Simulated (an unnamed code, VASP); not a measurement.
# SnO2 (SnO2(110), stoichiometric): VASP beside the unnamed code, part 2 of 3

Wanted: the spread between two codes on one cell, functional and k mesh. Of the first pair: The structure shown is the start of the unnamed-code relaxation below; VASP solves that cell, so the two are compared at the walk's first step.

VASP 6.6.1 and the unnamed code.

So far: Starting point; the unnamed code: relaxation, PBE.

## 3. VASP: single point, PBE, start cell, pair 1

Level of this step: PBE; plane waves and PAW (O, Sn_d) (VASP).

The same cell, functional, mesh and smearing now go to VASP, with its own data sets.

Lines of VASP's logs that name or quote its potential files are left out.

Contents of INCAR:

```
SYSTEM = SnO2
PREC = Accurate
ENCUT = 520
EDIFF = 1E-06
NELM = 120
ISMEAR = -1
SIGMA = 0.01
LREAL = .FALSE.
ALGO = Normal
GGA = PE
NBANDS = 128
LORBIT = 11
LWAVE = .FALSE.
LCHARG = .FALSE.
ISIF = 2
LDIPOL = .TRUE.
IDIPOL = 3
DIPOL = 0.5 0.5 0.5
LVHAR = .TRUE.
LASPH = .TRUE.
GGA_COMPAT = .FALSE.
EFERMI = MIDGAP
NELMDL = -8
KPAR = 4
```

Contents of POSCAR:

```
SnO2
1.0
    3.1865000000      0.0000000000      0.0000000000
    0.0000000000      6.7005438585      0.0000000000
    0.0000000000      0.0000000000     28.6358856084
O Sn
16 8
Direct
    0.0000000000      0.0000000000      0.2793697429
    0.5000000000      0.3070999919      0.3245066392
    0.5000000000      0.6929000081      0.3245066392
    0.0000000000      0.0000000000      0.3696435356
    0.0000000000      0.5000000000      0.3963653213
    0.5000000000      0.8070999919      0.4415022176
    0.5000000000      0.1929000081      0.4415022176
    0.0000000000      0.5000000000      0.4866391140
    0.0000000000      0.0000000000      0.5133608997
    0.5000000000      0.6929000081      0.5584977961
    0.5000000000      0.3070999919      0.5584977961
    0.0000000000      0.0000000000      0.6036346924
    0.0000000000      0.5000000000      0.6303564781
    0.5000000000      0.8070999919      0.6754933745
    0.5000000000      0.1929000081      0.6754933745
    0.0000000000      0.5000000000      0.7206302708
    0.5000000000      0.0000000000      0.3245066392
    0.0000000000      0.5000000000      0.3245066392
    0.5000000000      0.5000000000      0.4415022176
    0.0000000000      0.0000000000      0.4415022176
    0.5000000000      0.0000000000      0.5584977961
    0.0000000000      0.5000000000      0.5584977961
    0.5000000000      0.5000000000      0.6754933745
    0.0000000000      0.0000000000      0.6754933745
```

Contents of KPOINTS:

```
Automatic mesh
0
Gamma
10 4 1
0 0 0
```

Potentials, in the order of the species: O and Sn_d (PBE family, release 64).

Started as:

```bash
$ mpirun -np 4 vasp_std
```

Numbers of over 12 decimals in the logs are rounded to 6 here.

The log of the run:

```text
[banner, memory and clock lines left out]
running    4 mpi-ranks, on    1 nodes
 distrk:  each k-point on    1 cores,    4 groups
 distr:  one band on    1 cores,    1 groups

 POSCAR found type information on POSCAR O Sn
 POSCAR found :  2 types and      24 ions
|                                                                             |
|               ----> ADVICE to this user running VASP <----                  |
|                                                                             |
|     You have a (more or less) 'large supercell' and for larger cells it     |
|     might be more efficient to use real-space projection operators.         |
|     Therefore, try LREAL= Auto in the INCAR file.                           |
|     Mind: For very accurate calculation, you might also keep the            |
|     reciprocal projection scheme (i.e. LREAL=.FALSE.).                      |
|                                                                             |

 LDA part: xc-table for (Slater+PW92), standard interpolation
 POSCAR, INCAR and KPOINTS ok, starting setup
 FFT: planning ... GRIDC
 FFT: planning ... GRID_SOFT
 FFT: planning ... GRID
 WAVECAR not read
 entering main loop
       N       E                     dE             d eps       ncg     rms          rms(c)
DAV:   1     0.354479321334E+04    0.35448E+04   -0.91206E+04  4768   0.199E+03
DAV:   2     0.568071412930E+03   -0.29767E+04   -0.28529E+04  5328   0.602E+02
DAV:   3    -0.108067297486E+03   -0.67614E+03   -0.65922E+03  5176   0.277E+02
DAV:   4    -0.169893858055E+03   -0.61827E+02   -0.60853E+02  5488   0.912E+01
DAV:   5    -0.172196074164E+03   -0.23022E+01   -0.22897E+01  5328   0.178E+01
DAV:   6    -0.172323875019E+03   -0.12780E+00   -0.12775E+00  6408   0.405E+00
DAV:   7    -0.172326682504E+03   -0.28075E-02   -0.28070E-02  6008   0.580E-01
DAV:   8    -0.172326835654E+03   -0.15315E-03   -0.15315E-03  7144   0.127E-01    0.326E+01
DAV:   9    -0.144605096912E+03    0.27722E+02   -0.10143E+02  7208   0.767E+01    0.116E+01
DAV:  10    -0.145236648726E+03   -0.63155E+00   -0.12232E+01  5168   0.107E+01    0.724E+00
DAV:  11    -0.145045993849E+03    0.19065E+00   -0.19619E+00  6320   0.790E+00    0.205E+00
DAV:  12    -0.144964190524E+03    0.81803E-01   -0.53949E-01  6736   0.514E+00    0.638E-01
DAV:  13    -0.144970248093E+03   -0.60576E-02   -0.88116E-02  5464   0.150E+00    0.354E-01
DAV:  14    -0.144975709612E+03   -0.54615E-02   -0.66117E-03  5680   0.352E-01    0.185E-01
[...]
DAV:  22    -0.144982693109E+03   -0.48086E-04   -0.18576E-06  3560   0.455E-03    0.140E-03
DAV:  23    -0.144982720854E+03   -0.27745E-04   -0.15396E-06  3440   0.368E-03    0.962E-04
DAV:  24    -0.144982727161E+03   -0.63074E-05   -0.60273E-07  3432   0.235E-03    0.509E-04
DAV:  25    -0.144982734674E+03   -0.75129E-05   -0.37541E-07  3376   0.183E-03    0.496E-04
DAV:  26    -0.144982737958E+03   -0.32834E-05   -0.14066E-07  3320   0.143E-03    0.402E-04
DAV:  27    -0.144982740590E+03   -0.26322E-05   -0.11204E-07  3248   0.105E-03    0.172E-04
DAV:  28    -0.144982742475E+03   -0.18856E-05   -0.11654E-07  3288   0.871E-04    0.231E-04
DAV:  29    -0.144982743406E+03   -0.93080E-06   -0.45619E-08  3200   0.693E-04
   1 F= -.14498274E+03 E0= -.14498274E+03  d E =-.200195E-10
```

Hardware: 4 MPI ranks of Intel Xeon Platinum 8259CL at 2.50GHz (Skylake/Cascade Lake), shared host.

From OUTCAR (step 3):

```text
ion  position               nearest neighbor table
   1  0.000  0.000  0.279-  17 2.05  17 2.05
   2  0.500  0.307  0.325-  18 2.05  18 2.05  17 2.06
   3  0.500  0.693  0.325-  18 2.05  18 2.05  17 2.06
   4  0.000  0.000  0.370-  17 2.05  17 2.05  20 2.06
   5  0.000  0.500  0.396-  19 2.05  19 2.05  18 2.06
   6  0.500  0.807  0.442-  20 2.05  20 2.05  19 2.06
   7  0.500  0.193  0.442-  20 2.05  20 2.05  19 2.06
   8  0.000  0.500  0.487-  19 2.05  19 2.05  22 2.06
   9  0.000  0.000  0.513-  21 2.05  21 2.05  20 2.06
  10  0.500  0.693  0.558-  22 2.05  22 2.05  21 2.06
  11  0.500  0.307  0.558-  22 2.05  22 2.05  21 2.06
  12  0.000  0.000  0.604-  21 2.05  21 2.05  24 2.06
  13  0.000  0.500  0.630-  23 2.05  23 2.05  22 2.06
  14  0.500  0.807  0.675-  24 2.05  24 2.05  23 2.06
  15  0.500  0.193  0.675-  24 2.05  24 2.05  23 2.06
  16  0.000  0.500  0.721-  23 2.05  23 2.05
  17  0.500  0.000  0.325-   1 2.05   1 2.05   4 2.05   4 2.05   3 2.06   2 2.06  18 3.71  18 3.71
                            18 3.71  18 3.71  20 3.71  20 3.71
  18  0.000  0.500  0.325-   2 2.05   3 2.05   2 2.05   3 2.05   5 2.06  17 3.71  17 3.71  17 3.71
                            17 3.71  19 3.71  19 3.71
  19  0.500  0.500  0.442-   5 2.05   5 2.05   8 2.05   8 2.05   7 2.06   6 2.06  20 3.71  20 3.71
                            20 3.71  20 3.71  18 3.71  18 3.71  22 3.71  22 3.71
  20  0.000  0.000  0.442-   6 2.05   7 2.05   6 2.05   7 2.05   4 2.06   9 2.06  19 3.71  19 3.71
                            19 3.71  19 3.71  17 3.71  17 3.71  21 3.71  21 3.71
  21  0.500  0.000  0.558-  12 2.05  12 2.05   9 2.05   9 2.05  11 2.06  10 2.06  22 3.71  22 3.71
                            22 3.71  22 3.71  24 3.71  24 3.71  20 3.71  20 3.71
  22  0.000  0.500  0.558-  10 2.05  11 2.05  10 2.05  11 2.05  13 2.06   8 2.06  21 3.71  21 3.71
                            21 3.71  21 3.71  23 3.71  23 3.71  19 3.71  19 3.71
  23  0.500  0.500  0.675-  16 2.05  16 2.05  13 2.05  13 2.05  15 2.06  14 2.06  24 3.71  24 3.71
                            24 3.71  24 3.71  22 3.71  22 3.71
  24  0.000  0.000  0.675-  14 2.05  15 2.05  14 2.05  15 2.05  12 2.06  23 3.71  23 3.71  23 3.71
                            23 3.71  21 3.71  21 3.71

  LATTYP: Found a simple orthorhombic cell.
 ALAT       =     3.1865000000
 B/A-ratio  =     2.1027911058
 C/A-ratio  =     8.9866265835

 Subroutine GETGRP returns: Found  8 space group operations
 (whereof  4 operations were pure point group operations)

The static configuration has the point symmetry C_2v.
 The point group associated with its full space group is D_2h.

 Found     18 irreducible k-points:

   k-points           NKPTS =     18   k-points in BZ     NKDIM =     18   number of bands    NBANDS=    128

   dimension x,y,z NGX =    24 NGY =   50 NGZ =  216
   dimension x,y,z NGXF=    48 NGYF=  100 NGZF=  432

   ENCUT  =  520.0 eV  38.22 Ry    6.18 a.u.   5.92 12.46 53.24*2*pi/ulx,y,z

   NELECT =     208.0000    total number of electrons

 k-points in reciprocal lattice and weights: Automatic mesh
   0.00000000  0.00000000  0.00000000       0.025
   0.10000000  0.00000000  0.00000000       0.050
   0.20000000  0.00000000  0.00000000       0.050
   0.30000000  0.00000000  0.00000000       0.050
   0.40000000  0.00000000  0.00000000       0.050
   0.50000000  0.00000000  0.00000000       0.025
   0.00000000  0.25000000  0.00000000       0.050
   0.10000000  0.25000000  0.00000000       0.100
   0.20000000  0.25000000  0.00000000       0.100
[...]
0.40000000  0.50000000  0.00000000       0.050
   0.50000000  0.50000000  0.00000000       0.025

 dipolmoment           0.000000      0.000000      0.000000 electrons x Angstroem

 average (electrostatic) potential at core
       1 -73.1218       2 -75.8220       3 -75.8220       4 -74.8025       5 -75.2172
       6 -74.9896       7 -74.9896       8 -75.0254       9 -75.0254      10 -74.9896
      11 -74.9896      12 -75.2172      13 -74.8025      14 -75.8220      15 -75.8220
      16 -73.1218      17-105.7866      18-107.5371      19-106.5720      20-106.4209
      21-106.5720      22-106.4209      23-105.7866      24-107.5371

 E-fermi :  -0.1430

 k-point     1 :       0.0000    0.0000    0.0000
  band No.  band energies     occupation
    ...
    100      -1.1620      2.00000
    101      -0.7581      2.00000
    102      -0.7578      2.00000
    103      -0.4709      2.00000
    104      -0.4578      2.00000
    105       0.0635      0.00000
    106       0.2581      0.00000
    107       1.4444      0.00000
    108       2.8136      0.00000
    109       3.8589      0.00000
    ...

 k-point     2 :       0.1000    0.0000    0.0000
  band No.  band energies     occupation
    ...
    100      -1.2977      2.00000
    101      -0.8993      2.00000
    102      -0.8654      2.00000
    103      -0.4421      2.00000
    104      -0.4375      2.00000
    105       0.4166      0.00000
    106       0.5272      0.00000
    107       1.7452      0.00000
    108       3.0003      0.00000
    109       4.0041      0.00000
    ...

 k-point     3 :       0.2000    0.0000    0.0000
  band No.  band energies     occupation
    ...
    100      -1.4564      2.00000
    101      -0.8200      2.00000
    102      -0.8122      2.00000
    103      -0.3992      2.00000
    104      -0.3991      2.00000
    105       1.0643      0.00000
    106       1.0778      0.00000
    107       2.5552      0.00000
    108       3.4543      0.00000
    109       4.2731      0.00000
    ...

  Total       18.0588979     24.1819276     15.0249791      0.0000000      0.0000000      0.0000000
  in kB       47.3224508     63.3675480     39.3722163      0.0000000      0.0000000      0.0000000
  external PRESSURE =      50.0207384 kB  Pullay stress =       0.0000000 kB

  energy-cutoff  :      520.00
  volume of cell :      611.41
      direct lattice vectors                 reciprocal lattice vectors
     3.186500000  0.000000000  0.000000000     0.313823945  0.000000000  0.000000000
     0.000000000  6.700543858  0.000000000     0.000000000  0.149241617  0.000000000
     0.000000000  0.000000000 28.635885608     0.000000000  0.000000000  0.034921218

 POSITION                                       TOTAL-FORCE (eV/Angst)
 -----------------------------------------------------------------------------------
      0.00000      0.00000      8.00000         0.000000      0.000000      0.351341
      1.59325      2.05774      9.29253         0.000000      1.217775     -0.709028
      1.59325      4.64281      9.29253         0.000000     -1.217775     -0.709028
      0.00000      0.00000     10.58507         0.000000      0.000000      1.399338
      0.00000      3.35027     11.35027         0.000000      0.000000     -0.749546
      1.59325      5.40801     12.64281         0.000000     -0.469300      0.020832
      1.59325      1.29253     12.64281         0.000000      0.469300      0.020832
      0.00000      3.35027     13.93534         0.000000      0.000000      0.220885
      0.00000      0.00000     14.70054         0.000000      0.000000     -0.220885
      1.59325      4.64281     15.99308         0.000000      0.469300     -0.020832
      1.59325      2.05774     15.99308         0.000000     -0.469300     -0.020832
      0.00000      0.00000     17.28561         0.000000      0.000000      0.749546
      0.00000      3.35027     18.05082         0.000000      0.000000     -1.399338
      1.59325      5.40801     19.34335         0.000000      1.217775      0.709028
      1.59325      1.29253     19.34335         0.000000     -1.217775      0.709028
      0.00000      3.35027     20.63589         0.000000      0.000000     -0.351341
      1.59325      0.00000      9.29253         0.000000      0.000000     -2.667551
      0.00000      3.35027      9.29253         0.000000      0.000000      1.431721
      1.59325      3.35027     12.64281         0.000000      0.000000      0.323261
      0.00000      0.00000     12.64281         0.000000      0.000000     -0.189688
      1.59325      0.00000     15.99308         0.000000      0.000000     -0.323261
      0.00000      3.35027     15.99308         0.000000      0.000000      0.189688
      1.59325      3.35027     19.34335         0.000000      0.000000      2.667551
      0.00000      0.00000     19.34335         0.000000      0.000000     -1.431721
 -----------------------------------------------------------------------------------
    total drift:                                0.000000      0.000000      0.000000

  FREE ENERGIE OF THE ION-ELECTRON SYSTEM (eV)
  ---------------------------------------------------
  free  energy   TOTEN  =      -144.9827434062 eV

  energy  without entropy=     -144.9827434062  energy(sigma->0) =     -144.98274341

 vacuum level on the upper side and lower side of the slab         6.461         6.461

 total charge
# of ion       s       p       d       tot
------------------------------------------
    1        1.577   3.382   0.000   4.959
    2        1.575   3.476   0.000   5.051
    3        1.575   3.476   0.000   5.051
    4        1.566   3.514   0.000   5.080
    5        1.560   3.523   0.000   5.083
    6        1.561   3.521   0.000   5.082
    7        1.561   3.521   0.000   5.082
    8        1.561   3.520   0.000   5.081
    9        1.561   3.520   0.000   5.081
   10        1.561   3.521   0.000   5.082
   11        1.561   3.521   0.000   5.082
   12        1.560   3.523   0.000   5.083
   13        1.566   3.514   0.000   5.080
   14        1.575   3.476   0.000   5.051
   15        1.575   3.476   0.000   5.051
   16        1.577   3.382   0.000   4.959
   17        0.912   1.115  10.380  12.407
   18        0.942   1.033  10.289  12.264
   19        0.882   1.102  10.389  12.372
   20        0.886   1.105  10.389  12.380
   21        0.882   1.102  10.389  12.372
   22        0.886   1.105  10.389  12.380
   23        0.912   1.115  10.380  12.407
   24        0.942   1.033  10.289  12.264
--------------------------------------------------
tot         32.318  64.576  82.893 179.787

[... 3 further parts left out ...]
```

## 4. Comparison

Known differences besides the potentials themselves: the cutoff is 420 eV in the unnamed code and 520 eV in VASP. Total energies have different zeros and are not compared.

Forces on 9 of the 24 atoms, those with the largest forces and the largest differences (eV/Å; atoms numbered as in POSCAR):

```csv
atom,"unnamed code x, y, z","VASP x, y, z"
O1,"0.000, 0.000, 0.431","0.000, 0.000, 0.351"
O2,"0.000, 1.251, -0.701","0.000, 1.218, -0.709"
O3,"0.000, -1.251, -0.701","0.000, -1.218, -0.709"
O14,"0.000, 1.251, 0.701","0.000, 1.218, 0.709"
O16,"0.000, 0.000, -0.431","0.000, 0.000, -0.351"
Sn17,"0.000, 0.000, -2.668","0.000, 0.000, -2.668"
Sn18,"0.000, 0.000, 1.476","0.000, 0.000, 1.432"
Sn23,"0.000, 0.000, 2.668","0.000, 0.000, 2.668"
Sn24,"0.000, 0.000, -1.476","0.000, 0.000, -1.432"
```

The forces differ by 19 meV/Å r.m.s., which is 2.8 % of the r.m.s. force of 0.675 eV/Å (both taken over all components). Where the cell holds vacuum, a pressure given here is an average over it and none of the material.

## 5. The unnamed code: relaxation, PBE

This run makes the geometry at which the two programs are then compared.

The structure compared here is the end of the unnamed-code relaxation.

This is the run of step 2 again, met here at its other cell.

[end of part 2 of 3]

[Lines on the potential files, build, host, timing and source positions are cut from VASP's logs without a mark.]

[Logs are printed without paths, hosts, clocks, repeated set-up lines and the standing remarks that a program may print on its own settings, such as how far it seeks lower states.]

[Hosts, paths, dates, database ids (printed as entryN), source tags and the programs' standing remarks are cut or masked in the printed files.]

[VASP runs that did not converge can be left out without a line of their own.]
